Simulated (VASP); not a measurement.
The system is GaBi.

```
Ga Bi
1.0
     0.00000    3.16650    3.16650
     3.16650    0.00000    3.16650
     3.16650    3.16650    0.00000
Ga Bi
1 1
Direct
  0.00000 0.00000 0.00000
  0.25000 0.25000 0.25000
```

The cell was built by a generator and needn't be a form met in nature.

Base run:

| Quantity | Value |
| --- | --- |
| Program | VASP 6.6.1 |
| Functional | PBEsol |
| Potentials or basis | VASP PAW PBE potentials, release 64 (Ga_d, Bi_d) |
| Cutoff | 520 eV |
| k mesh | 10 × 10 × 10 |
| Occupations | gaussian, width 0.03 eV |
| Spin | no spin polarisation |

Its results: pressure 0.0 GPa.

Problem. The run is repeated on the same cell with these changes: functional from PBEsol to LDA; potentials or basis from VASP PAW PBE potentials, release 64 (Ga_d, Bi_d) to VASP PAW LDA potentials, release 64 (Ga_d, Bi_d). What comes out?

Solution. Pressure -1.3 GPa.

Caveats: the PAW data sets were made with another functional, which shifts forces and pressure a little (some runs).

Wall times with 2 atoms in the input: LDA band structure, 68 s; PBEsol band structure, 71 s. They ran on one MPI rank of Intel Xeon 6975P-C (Granite Rapids). Launch command: `mpirun -np 1 vasp_std > vasp.out`. This isn't a like-for-like benchmark. The hosts were shared with other jobs, which can slow a run.
